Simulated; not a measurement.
# LuSe (CsCl type): equation of state

An exercise on one series of results from a longer session: the logs are not shown, and one member is left open.

Computed with an electronic-structure code (DFT PBE, scalar-relativistic, plane waves, PAW, unless a step's input says otherwise).

**Starting point**

The structure is cubic, space group Pm-3m (No. 221). The conventional cell has a = 3.489 Å, b = 3.489 Å, c = 3.489 Å, α = 90.00°, β = 90.00°, γ = 90.00°. Lu (site symmetry m-3m) has 8 Se at 3.02 Å as nearest neighbours. Around Se (site symmetry m-3m) lie 8 Lu at 3.02 Å.

As a file:

```cif
data_structure
_symmetry_space_group_name_H-M 'Pm-3m'
_symmetry_Int_Tables_number 221
_cell_length_a 3.4893
_cell_length_b 3.4893
_cell_length_c 3.4893
_cell_angle_alpha 90.000
_cell_angle_beta 90.000
_cell_angle_gamma 90.000
_cell_volume 42.48
loop_
_atom_site_label
_atom_site_type_symbol
_atom_site_symmetry_multiplicity
_atom_site_Wyckoff_symbol
_atom_site_fract_x
_atom_site_fract_y
_atom_site_fract_z
_atom_site_occupancy
Lu1 Lu 1 a 0.00000 0.00000 0.00000 1
Se1 Se 1 b 0.50000 0.50000 0.50000 1
```

This cell comes from an earlier session at PBE: 21.242 Å³/atom at -0.05 GPa, on a 10×10×10 mesh.

Volume factors to run: 0.980, 1.020, 0.960, 1.040, 1.070, 1.100, 0.945.

Set-up of the first run:

input.yaml

```yaml
crystal:
  lattice:
    - [3.4659109862, 0.0, 0.0]
    - [0.0, 3.4659109862, 0.0]
    - [0.0, 0.0, 3.4659109862]
  atoms:
    - { symbol: Lu, position: [0.0, 0.0, 0.0] }
    - { symbol: Se, position: [0.5, 0.5, 0.5] }
basis:
  ecutwfc: 420
  ecutrho_ratio: 4
kpoints:
  mp_grid: { grid: [10, 10, 10] }
hamiltonian:
  xc: pbe
scf:
  occupations: { method: gaussian, width: 0.05 }
output:
  forces: true
  stress: true
  eigenvalues: true
```

Run with:

```sh
$ dft run input.yaml --threads 2 --pin off --max-ram 2662MiB --backend cpu --events-out ev --progress --plain --runs-dir out
```

Among the steps run: Scaling the volume by 0.980; Volume × 1.020; At 0.960 of the relaxed volume; Volume × 1.040; Volume × 1.070; Scaling the volume by 1.100; Scaling the volume by 0.945.

One of the session's tables, all rows but one given; the rest of the session is left out.

It belongs to the step «Energy and pressure against volume». 

```
volume (Å³/atom)  energy (meV/atom)  pressure (GPa)
          20.074              17.96            5.23
          20.392               9.15            3.63
          20.817               2.13            1.69
          21.242               0.00           -0.05
          21.667                  ?               ?
          22.092               8.44           -2.97
          22.729              24.06           -4.81
          23.366              46.42           -6.36
```

Q: Estimate the row for volume (Å³/atom) = 21.667 from the others.

Worked estimate for «energy (meV/atom)». A straight line through the neighbours (21.242, 0.00) and (22.092, 8.44) gives 0.00 + (8.44 − 0.00) × (21.667 − 21.242) / (22.092 − 21.242) = 4.22; a parabola fitted to 4 rows on both sides gives 2.35.

As computed: energy (meV/atom): 2.27; pressure (GPa): -1.62. In «energy (meV/atom)» the line misses by +1.95 and the parabola by +0.08.

Cost: 8 of the runs behind this (PBE single point; inputs of 2 atoms) took 2.4 to 12 s of wall time each (median 3 s), on 2 threads of Arm Neoverse V1. The hosts were shared with other jobs. The program was a development build.
